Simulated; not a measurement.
Two free-standing sheets computed with an electronic-structure code: SnF₂ (2H monolayer, relaxed with r2SCAN, a = 3.599 Å); TiS₂ (1T monolayer, relaxed with r2SCAN, a = 3.425 Å). Levels count from the vacuum; they are Kohn-Sham or hybrid levels of free sheets, without interface dipoles, strain from stacking or quasiparticle shifts. Simulated, non-magnetic, generated structures, which need not be known phases.

| level | SnF₂ valence top (eV) | SnF₂ conduction bottom (eV) | TiS₂ valence top (eV) | TiS₂ conduction bottom (eV) |
| --- | --- | --- | --- | --- |
| r2SCAN | -7.14 | -4.61 | -6.12 | -5.77 |
| HSE06 | -7.66 | -4.51 | -6.35 | -5.51 |
| PBE0 | -8.04 | -4.18 | -6.67 | -5.17 |

(1) Work out the band offsets of the pair with HSE06.

(2) Which type of alignment is that, and where do carriers collect?

(3) What is the lattice mismatch?

(4) Do the edges of TiS₂ straddle the water redox levels at pH 0, −4.44 and −5.67 eV?

Results:

(1) Valence offset: -6.35 − (-7.66) = 1.31 eV, with TiS₂ on top. Conduction offset: |-4.51 − (-5.51)| = 1.00 eV, with TiS₂ lower.

(2) Type I: both edges of TiS₂ lie inside the gap of SnF₂, so electrons and holes collect in TiS₂. All levels in the table give this type.

(3) (3.425 − 3.599)/3.599 = -4.8 %, so a stack forms a moiré pattern or strains both layers.

(4) The conduction bottom, -5.51 eV, lies 1.07 eV below H⁺/H₂, and the valence top, -6.35 eV, 0.68 eV below O₂/H₂O: no.

No spin-orbit coupling is included; it can move band edges with weight on the heavy atoms by tenths of an eV.

The meshes of the hybrids are coarse, so their gaps aren't converged to the digits shown.

For some runs the program warns that the potential is rough where the density is thin, which bears on empty states near the vacuum.

Time and hardware: 12 timed runs behind this (inputs of 3 atoms) took 3.7 s to 2 min of wall time each (median 20 s), on 2 threads of AMD EPYC 7R13 (Zen 3), plus one NVIDIA H100 GPU for 8 of the runs. For example: PBE band structure (2 runs), 3.7 to 6.6 s each on 2 threads; PBE relaxation (2 runs), 15 s to 2 min each on one NVIDIA H100 GPU, with 2 threads. Each time covers all that its run computed. The hosts were shared, so the times are rough. The program was a development build.
